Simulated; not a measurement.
Computed with an electronic-structure code, DFT PBE, scalar-relativistic, plane waves, PAW. Settings: cutoff 420 eV, Γ-centred meshes spaced at most about 0.3 Å⁻¹, and about 0.25 Å⁻¹ or finer for metals (2π included), Gaussian smearing. No spin polarisation in the final relaxations.

These are static total energies at zero pressure.

Compare these two cells of BaY2Si2, each relaxed at this level.

A.

```
Ba Y Si
1.0
    -2.66238    2.66238    5.72363
     2.66238   -2.66238    5.72363
     2.66238    2.66238   -5.72363
Ba Y Si
1 2 2
Direct
  0.00000 0.00000 0.00000
  0.67263 0.67263 0.00000
  0.32737 0.32737 0.00000
  0.75000 0.25000 0.50000
  0.25000 0.75000 0.50000
```

B.

```
Ba Y Si
1.0
     4.86280    0.00000    0.00000
    -2.43140    4.21131    0.00000
     0.00000    0.00000    8.14604
Ba Y Si
1 2 2
Direct
  0.00000 0.00000 0.00000
  0.66667 0.33333 0.36442
  0.33333 0.66667 0.63558
  0.66667 0.33333 0.72843
  0.33333 0.66667 0.27157
```

**Question.** Which would you expect to be lower, and how large is the difference?

**Answer.** B is lower, by 124 meV/atom. A has space group I4/mmm (No. 139), 32.5 Å³/atom and no gap on its mesh; B has space group P-3m1 (No. 164), 33.4 Å³/atom and a gap of 0.21 eV. Counting Si atoms around Ba and Y (those within 1.25 times the shortest such distance or 1.15 times the sum of covalent radii, 1.27 where that leaves under three; the shortest distance is added where it exceeds 1.18 times the sum of covalent radii), A has Ba 8 from 3.9 Å, Y 4 and B has Ba 6, Y 4. In A, around Ba lie 2 Y at 3.75 Å, 8 Si at 3.91 Å and 8 Y at 4.25 Å; Y has 4 Si at 2.81 Å, 1 Ba at 3.75 Å, 5 Y at 3.95–4.16 Å and 4 Ba at 4.25 Å; around Si lie 4 Y at 2.81 Å, 4 Si at 3.77 Å and 4 Ba at 3.91 Å. In B, Ba is surrounded by 6 Si at 3.57 Å and 6 Y at 4.09 Å; around Y lie 4 Si at 2.91–2.97 Å, 3 Y at 3.57 Å and 3 Ba at 4.09 Å; Si is surrounded by 4 Y at 2.91–2.97 Å and 3 Ba at 3.57 Å. Both come from invented guesses. A third cell relaxed alike, in I4/mmm, lies 27 meV/atom below the lower of the two.

Kohn–Sham gaps at this level usually fall short of measured ones. With atoms moved at random, P-3m1 came back. Other cells relaxed within their symmetry can be saddle points.

Time and hardware: 3 of the runs behind this (PBE cell relaxation; inputs of 5 atoms) took 2.1 to 3.1 min of wall time each, on one thread of Intel Xeon Platinum 8259CL (Skylake/Cascade Lake). Launch command: `dft run input.yaml --threads 1 --pin off --max-ram 2560MiB --backend cpu --events-out ev --progress --plain --runs-dir out`. The hosts were shared, so the times are rough. The program was a development build.
